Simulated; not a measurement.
Theory: DFT PBE, scalar-relativistic, plane waves, PAW. All cells share a 420 eV cutoff and Γ-centred k meshes spaced at most about 0.3 Å⁻¹ (about 0.25 or finer for metals, 2π included). No spin polarisation.

Each guess is relaxed in cell and atoms at zero pressure, on a coarse mesh first where it starts far from rest and then on a converged one. The steps can't lower the symmetry of the start, but it can rise. Energies are static (0 K, no zero-point motion).

Two unrelaxed guesses for HfAl3N:

A.

```
Hf Al N
1.0
     4.41862    0.00000    0.00000
     0.00000    4.41862    0.00000
     0.00000    0.00000    4.41862
Hf Al N
1 3 1
Cartesian
  2.2093 2.2093 2.2093
  2.2093 0.0000 2.2093
  2.2093 2.2093 0.0000
  0.0000 2.2093 2.2093
  0.0000 0.0000 0.0000
```

B.

```
Hf Al N
1.0
     3.95087    0.00000    0.00000
     0.00000    4.07832    0.00000
     0.00000    0.00000    4.29345
Hf Al N
1 3 1
Cartesian
  1.9754 2.0392 2.1467
  0.0000 2.0392 2.1467
  1.9754 2.0392 0.0000
  1.9754 0.0000 2.1467
  0.0000 0.0000 0.0000
```

**Question.** Which guess leads to the lower structure, and by how much?

**Answer.** Both fall into one structure. A: Pm-3m at 17.3 Å³/atom → Pm-3m (antiperovskite type) at 29.2 Å³/atom; B: Pmmm at 13.8 Å³/atom → Pm-3m (antiperovskite type) at 29.2 Å³/atom. Conventional cell: a = 5.264 Å. Hf is surrounded by 6 Al at 2.63 Å; Al is surrounded by 2 Hf at 2.63 Å, 4 N at 3.72 Å and 8 Al at 3.72 Å; N is surrounded by 12 Al at 3.72 Å (long contacts).

```cif
data_structure
_symmetry_space_group_name_H-M 'P 1'
_symmetry_Int_Tables_number 1
_cell_length_a 5.2640
_cell_length_b 5.2640
_cell_length_c 5.2640
_cell_angle_alpha 90.000
_cell_angle_beta 90.000
_cell_angle_gamma 90.000
_cell_volume 145.87
loop_
_atom_site_label
_atom_site_type_symbol
_atom_site_fract_x
_atom_site_fract_y
_atom_site_fract_z
_atom_site_occupancy
Hf1 Hf 0.50000 0.50000 0.50000 1
Al1 Al 0.00000 0.50000 0.50000 1
Al2 Al 0.50000 0.50000 0.00000 1
Al3 Al 0.50000 0.00000 0.50000 1
N1 N 0.00000 0.00000 0.00000 1
```

Ends held by symmetry can be saddle points. This end isn't the lowest form computed: that has the antiperovskite type, space group Pm-3m (No. 221) and lies 2.14 eV/atom below it. Even the lowest of the cells shown lies +2.19 eV/atom against the elements. These runs have no spin–orbit coupling, which can matter for Hf. Some structure types and database cells were kept out of the candidates from the start, so a known form may be missing.
